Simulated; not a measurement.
# CdS: a single-point run

The task is a single-point run on CdS. The structure is shown as the input types it. The cell is built on a prototype (rocksalt) and needn't be the phase found in nature.

Computed with an electronic-structure code (density functional or hybrid calculation with the settings of its input, plane waves (as first typed), unless a step's input says otherwise).

5 further runs of the same task are left out: 5 that didn't finish.

### 1 The structure to begin with

It takes space group Fm-3m (No. 225, cubic). The conventional cell has a = 5.454 Å, b = 5.454 Å, c = 5.454 Å, α = 90.00°, β = 90.00°, γ = 90.00°. Cd (site symmetry m-3m) is surrounded by 6 S at 2.73 Å. S (site symmetry m-3m) has 6 Cd at 2.73 Å as nearest neighbours.

Coordinates:

```
CELL_PARAMETERS angstrom
0.00000 2.72678 2.72678
2.72678 0.00000 2.72678
2.72678 2.72678 0.00000
ATOMIC_POSITIONS crystal
Cd 0.00000 0.00000 0.00000
S 0.50000 0.50000 0.50000
```

### 2 The run

The input, input.yaml:

```yaml
crystal:
  lattice:
    - [0.0, 2.7267765431, 2.7267765431]
    - [2.7267765431, 0.0, 2.7267765431]
    - [2.7267765431, 2.7267765431, 0.0]
  atoms:
    - { symbol: Cd, position: [0.0, 0.0, 0.0] }
    - { symbol: S, position: [0.5, 0.5, 0.5] }
kpoints:
  mp_grid: { grid: [6, 6, 6] }
hamiltonian:
  xc: pbesol
scf:
  occupations: { method: cold, width: 4 }
  n_extra_bands: 4
output:
  forces: true
  stress: true
  eigenvalues: true
```

Started as:

```console
$ dft run input.yaml --threads 4 --pin off --max-ram 3686MiB --backend cpu --events-out ev --progress --plain --runs-dir out
```

**Question.** How will this run end, and is anything wrong with its input?

The program finished normally. Convergence says nothing about whether the input makes sense.

Look at the input: scf.occupations.method is cold; scf.occupations.width is 4. The width is far wider than usual, so occupations near the Fermi level are blurred and the entropy term grows.

The test: delete scf.occupations.width (the default then holds) and set scf.occupations.method to fixed.

Of two timed runs behind this (inputs of 2 atoms), the shorter took 2.8 s of wall time and the longer 4 s, on 4 threads (processor not recorded). For example: PBEsol single point, 2.8 s. The program was a development build.
